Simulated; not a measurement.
# Polymorphs of Sc₂Ga₅As

The calculation used DFT PBE, scalar-relativistic, plane waves, PAW. Settings: cutoff 420 eV, Γ-centred meshes spaced at most about 0.3 Å⁻¹, and about 0.25 Å⁻¹ or finer for metals (2π included), Gaussian smearing. No spin polarisation.

Energies over the elements count from the elements' standard structures at the same level, with no fitted energy shifts.

Temperature and zero-point effects are left out. The comparison covers the computed candidates alone. The k mesh leaves some 4 meV/atom of noise in the energy of each metallic cell. The reference form of As is held partly by dispersion forces, which this level lacks.

Invented guesses were relaxed alike, and ends that match in structure were merged. ΔE counts from the first row. Coordination counts Ga or Sc atoms around As (for each partner element, those within 1.25 times its shortest distance or 1.15 times the sum of covalent radii, where it is the nearest in units of that sum or under 1.3; a plus sign parts groups by distance over the sum of covalent radii).

```
#                         reached from  type and space group  atoms  Å³/atom  coordination  ΔE (meV/atom)  gap on mesh (eV)
1  a cell proposed by chemical analogy      P4/nmm (No. 129)     16     18.4        As 5+4              0              0.00
2  a cell proposed by chemical analogy      P4/mmm (No. 123)      8     17.9        As 4+8             20              0.00
3  a cell proposed by chemical analogy      I4/mmm (No. 139)      8     17.9        As 4+8             23              0.00
4  a cell proposed by chemical analogy      P4/mmm (No. 123)      8     18.0          As 4             33              0.00
```

The lowest: Space group P4/nmm (No. 129), tetragonal, a = 4.069 Å, c = 17.821 Å. Around Sc on its first site lie 1 As at 2.70 Å, 4 As at 2.88 Å and 4 Ga at 2.96 Å; around Sc on its second site lie 12 Ga at 2.80–3.00 Å; Ga on a site of symmetry 2mm is surrounded by 4 Sc at 2.80–2.96 Å, 6 Ga at 2.88–3.01 Å and 2 As at 2.95 Å; around Ga on a site of symmetry 4mm lie 4 Ga at 2.80 Å, 4 Sc at 2.89 Å and 4 Ga at 3.01 Å; around As lie 1 Sc at 2.70 Å, 4 Sc at 2.88 Å and 4 Ga at 2.95 Å; 1 more site not described. Its energy over the elements is −0.50 eV/atom. Whether it is stable depends on the other phases of the system, which aren't compared here. An observed structure of this formula, if there is one, may be missing.

```cif
data_structure
_symmetry_space_group_name_H-M 'P 1'
_symmetry_Int_Tables_number 1
_cell_length_a 4.0695
_cell_length_b 4.0695
_cell_length_c 17.8211
_cell_angle_alpha 90.000
_cell_angle_beta 90.000
_cell_angle_gamma 90.000
_cell_volume 295.13
loop_
_atom_site_label
_atom_site_type_symbol
_atom_site_fract_x
_atom_site_fract_y
_atom_site_fract_z
_atom_site_occupancy
Sc1 Sc 0.00000 0.50000 0.92505 1
Sc2 Sc 0.50000 0.00000 0.07495 1
Sc3 Sc 0.50000 0.00000 0.30425 1
Sc4 Sc 0.00000 0.50000 0.69575 1
Ga1 Ga 0.00000 0.00000 0.19593 1
Ga2 Ga 0.50000 0.50000 0.19593 1
Ga3 Ga 0.50000 0.50000 0.80407 1
Ga4 Ga 0.00000 0.00000 0.80407 1
Ga5 Ga 0.00000 0.50000 0.32011 1
Ga6 Ga 0.50000 0.50000 0.57190 1
Ga7 Ga 0.50000 0.50000 0.42810 1
Ga8 Ga 0.00000 0.00000 0.57190 1
Ga9 Ga 0.00000 0.00000 0.42810 1
Ga10 Ga 0.50000 0.00000 0.67989 1
As1 As 0.00000 0.50000 0.07638 1
As2 As 0.50000 0.00000 0.92362 1
```

The second: Space group P4/mmm (No. 123), tetragonal, a = 4.060 Å, c = 8.691 Å. Around Sc on its first site lie 12 Ga at 2.87–2.91 Å; Sc on its second site is surrounded by 4 As at 2.87 Å and 8 Ga at 3.04 Å; around Ga on a site of symmetry 2mm lie 6 Ga at 2.87–2.91 Å, 4 Sc at 2.91–3.04 Å and 2 As at 3.04 Å; As is surrounded by 4 Sc at 2.87 Å and 8 Ga at 3.04 Å; 1 more site not described. Counting Ga or Sc atoms around As, the first has As 5+4 and the second has As 4+8. Cells relaxed within their symmetry can be saddle points.

```cif
data_structure
_symmetry_space_group_name_H-M 'P4/mmm'
_symmetry_Int_Tables_number 123
_cell_length_a 4.0599
_cell_length_b 4.0599
_cell_length_c 8.6912
_cell_angle_alpha 90.000
_cell_angle_beta 90.000
_cell_angle_gamma 90.000
_cell_volume 143.26
loop_
_atom_site_label
_atom_site_type_symbol
_atom_site_symmetry_multiplicity
_atom_site_Wyckoff_symbol
_atom_site_fract_x
_atom_site_fract_y
_atom_site_fract_z
_atom_site_occupancy
Sc1 Sc 1 b 0.00000 0.00000 0.50000 1
Sc2 Sc 1 a 0.00000 0.00000 0.00000 1
Ga1 Ga 4 i 0.00000 0.50000 0.74010 1
Ga2 Ga 1 d 0.50000 0.50000 0.50000 1
As1 As 1 c 0.50000 0.50000 0.00000 1
```

Some types were kept out of the candidates beforehand, so the set may lack a known form.
